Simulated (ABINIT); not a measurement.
BaCoO2, 4 atoms in the cell. Symmetry: P6/mmm, No. 191, hexagonal system. The conventional cell has a = 3.748 Å, b = 3.748 Å, c = 4.986 Å, α = 90.00°, β = 90.00°, γ = 120.00°. Ba (site symmetry 6/mmm) has 2 Co at 2.49 Å as nearest neighbours. Co (site symmetry 6/mmm) has 6 O at 2.16 Å as nearest neighbours. Around O (site symmetry -6m2) lie 3 Co at 2.16 Å and 3 O at 2.16 Å. The cell was built by a generator and needn't be a form met in nature. The cell isn't the ideal one: cell taken from the last step of an earlier PBE relaxation by this program, which needn't have reached its minimum.

- Program: ABINIT 10.8.3 (patched build)
- Task: single point
- Functional: LDA
- Potentials or basis: JTH PAW LDA v2.0
- Cutoff: 626 eV
- k mesh: 5 × 5 × 4
- Occupations: fermi-dirac, width 0.05 eV
- Spin: collinear spin, ferromagnetic start
- Starting moments: [0.0, 2.0, 0.0, 0.0] μB
- Fine-grid cutoff: 1224.51 eV

Potentials or basis: JTH PAW LDA v2.0.

The run is started by

```sh
$ abinit run.abi > log 2>&1
```

Hardware: 1 thread of Arm Neoverse V2 (shared host).

**Question.** How long does it take, and how much memory?

**Answer.** Run time: 99 s on 1 thread of Arm Neoverse V2 (shared host), peak memory 0.15 GiB. Counts: scf iterations 29, k points 15, bands 24, plane waves 2174.
